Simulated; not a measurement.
## What a trial cell of In relaxes into

Theory: DFT PBEsol, scalar-relativistic, plane waves, PAW. Cutoff 420 eV, Γ-centred k mesh, Gaussian smearing, no spin polarisation in the final step.

In was placed on the alpha-mercury structure type (R-3m, No. 166), at a guessed volume.

```
In
1.0
     1.78386    1.02991    2.30356
    -1.78386    1.02991    2.30356
     0.00000   -2.05983    2.30356
In
1
Direct
  0.00000 0.00000 0.00000
```

Cell and atoms relax at zero pressure; the relaxation can't lower the symmetry of the start.

(1) What does it relax into?

(2) What are its volume, density and gap?

Answers

(1) It ends in Fm-3m (No. 225). The result has the fcc structure. Conventional cell: a = 4.675 Å. In is coordinated by 12 In at 3.31 Å.

```cif
data_structure
_symmetry_space_group_name_H-M 'Fm-3m'
_symmetry_Int_Tables_number 225
_cell_length_a 4.6754
_cell_length_b 4.6754
_cell_length_c 4.6754
_cell_angle_alpha 90.000
_cell_angle_beta 90.000
_cell_angle_gamma 90.000
_cell_volume 102.20
loop_
_atom_site_label
_atom_site_type_symbol
_atom_site_symmetry_multiplicity
_atom_site_Wyckoff_symbol
_atom_site_fract_x
_atom_site_fract_y
_atom_site_fract_z
_atom_site_occupancy
In1 In 4 a 0.00000 0.00000 0.00000 1
```

(2) The volume per atom is 25.55 Å³. The density is 7.46 g/cm³ and the gap on the 21×21×21 mesh is 0 eV (a metal).

The final run used a 21×21×21 mesh on its 1-atom cell and 0.10 eV smearing. Symmetry constrained the relaxation, so the result can be a saddle point.

Wall-clock times: PBEsol single point, 0.51 s; PBEsol cell relaxation, 1.7 min. They ran on one thread (processor not recorded). This isn't a like-for-like benchmark. The program was a development build.
